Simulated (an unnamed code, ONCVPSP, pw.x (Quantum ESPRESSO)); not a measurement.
**Ta: does the ONCV potential hold in the solid?**

```json
{"Element": "Ta", "Generator": "ONCVPSP 4.0.1", "Type": "optimised norm-conserving Vanderbilt (ONCV)", "Functional": "PBE", "Relativity": "scalar-relativistic", "Frozen core": "[Kr] 4d10 4f14", "Valence charge": "13", "Reference configuration": "5s2 5p6 5d3 6s2", "Partial waves": "5s+6s: rc 1.80 bohr, ncon 3, nbas 8, qcut 6.4 1/bohr, 2 projectors; 5p: rc 2.00 bohr, ncon 3, nbas 7, qcut 7.1 1/bohr, 1 projector; 5d: rc 2.90 bohr, ncon 4, nbas 9, qcut 6 1/bohr, 2 projectors, debl 3 Ha; f scattering state at 0.04 Ha: rc 2.90 bohr, ncon 4, nbas 7, qcut 4.6 1/bohr, 2 projectors, debl 0.8 Ha", "Local potential": "polynomial inside 1.65 bohr (lpopt 5, dvloc0 -1 Ha)", "Core correction": "Teter function, fcfact 2.25, rcfact 1.55"}
```

Crystal test: sc Ta in pw.x 7.5, no spin, 12³ k-points, Fermi–Dirac smearing 0.01 Ry, cutoffs 50/200 Ry. The reference is all-electron LAPW (unnamed code) with the same functional, mesh and smearing; V0 and B0 come from Birch–Murnaghan fits to the pressures at five volumes. Errors are pseudo minus all-electron; Δ is the rms difference of the E(V) curves that follow from these fits, minima aligned, over ±6 % about the mean V0. Mesh and smearing are coarse, so the numbers serve the comparison and aren't converged zero-temperature values; the lattice is a test structure that the element need not adopt.

```
V (Å³/atom)  P all-electron (GPa)  P pseudo (GPa)
     19.357                 10.29            9.51
     19.867                  5.78            5.00
     20.376                  1.79            1.02
     20.885                 -1.75           -2.52
     21.395                 -4.87           -5.64
```

All-electron: a0 = 2.742 Å (V0 = 20.63 Å³/atom), B0 = 143.1 GPa.

Pseudopotential: mean pressure error (GPa): -0.77; a0 (Å): 2.738; a0 error (%): -0.18; B0 error (%): +2.0; Δ (meV/atom): 3.4. The largest radius (2.90 bohr) exceeds half the bond length (2.58 bohr), so the spheres overlap, which is one possible source of error among others.

Question: At the middle volume, how do free energy and pressure move when the wave cutoff is lowered (ecutrho kept at four times it)?

Answer:

```csv
cutoff (Ry),shift of F (meV/atom),shift of P (GPa)
22,+595.9,-20.75
30,+53.2,-2.52
40,+1.8,-0.11
```

Input at the middle volume:

```
&control
  calculation='scf', prefix='x', pseudo_dir='./', outdir='./tmp', tstress=.true., disk_io='none'
/
&system
  ibrav=0, nat=1, ntyp=1, ecutwfc=50, ecutrho=200, nbnd=14,
  occupations='smearing', smearing='fd', degauss=0.01
/
&electrons
  conv_thr=1e-09, mixing_beta=0.4, electron_maxstep=70
/
ATOMIC_SPECIES
Ta 1.0 Ta.UPF
CELL_PARAMETERS angstrom
  2.73132247 0.00000000 0.00000000
  0.00000000 2.73132247 0.00000000
  0.00000000 0.00000000 2.73132247
ATOMIC_POSITIONS crystal
Ta 0.0000 0.0000 0.0000
K_POINTS automatic
12 12 12 0 0 0
```

```bash
pw.x < Ta.scf.in > Ta.scf.out
```

Lines of the output:

```
Message from routine setup:
     using ibrav=0 with symmetry is DISCOURAGED, use correct ibrav instead
     lattice parameter (alat)  =       5.1615  a.u.
     unit-cell volume          =     137.5041 (a.u.)^3
     number of electrons       =        13.00
     number of Kohn-Sham states=           14
     kinetic-energy cutoff     =      50.0000  Ry
     charge density cutoff     =     200.0000  Ry
     scf convergence threshold =      1.0E-09
     Exchange-correlation= PBE
     number of k points=    84  Fermi-Dirac smearing, width (Ry)=  0.0100
     iteration #  1     ecut=    50.00 Ry     beta= 0.40
     total energy              =    -124.55695638 Ry
     estimated scf accuracy    <       0.01528350 Ry
     iteration #  2     ecut=    50.00 Ry     beta= 0.40
     total energy              =    -124.55737359 Ry
     estimated scf accuracy    <       0.00361529 Ry
     iteration #  3     ecut=    50.00 Ry     beta= 0.40
     total energy              =    -124.55762400 Ry
     estimated scf accuracy    <       0.00033116 Ry
     iteration #  4     ecut=    50.00 Ry     beta= 0.40
     total energy              =    -124.55763893 Ry
     estimated scf accuracy    <       0.00000156 Ry
     iteration #  5     ecut=    50.00 Ry     beta= 0.40
     total energy              =    -124.55763935 Ry
     estimated scf accuracy    <       0.00000015 Ry
     iteration #  6     ecut=    50.00 Ry     beta= 0.40
     total energy              =    -124.55763936 Ry
     estimated scf accuracy    <       0.00000001 Ry
     iteration #  7     ecut=    50.00 Ry     beta= 0.40
     total energy              =    -124.55763936 Ry
     estimated scf accuracy    <          1.7E-09 Ry
     iteration #  8     ecut=    50.00 Ry     beta= 0.40
     the Fermi energy is    15.9135 ev
!    total energy              =    -124.55763936 Ry
     estimated scf accuracy    <          4.4E-11 Ry
     smearing contrib. (-TS)   =      -0.00370074 Ry
     The total energy is F=E-TS. E is the sum of the following terms:
     one-electron contribution =     -26.79707349 Ry
     hartree contribution      =      18.09719028 Ry
     xc contribution           =     -22.95319580 Ry
     ewald contribution        =     -92.90085962 Ry
     convergence has been achieved in   8 iterations
          total   stress  (Ry/bohr**3)                   (kbar)     P=       10.18
     Message from routine punch:
     Nothing written, as per user request (disk_io='none')
```

The run at the middle volume (84 k-points, 8 iterations) took about 6 s on one core of a shared host (Intel(R) Xeon(R) 6975P-C, 192 threads, 378 GiB, load 50).
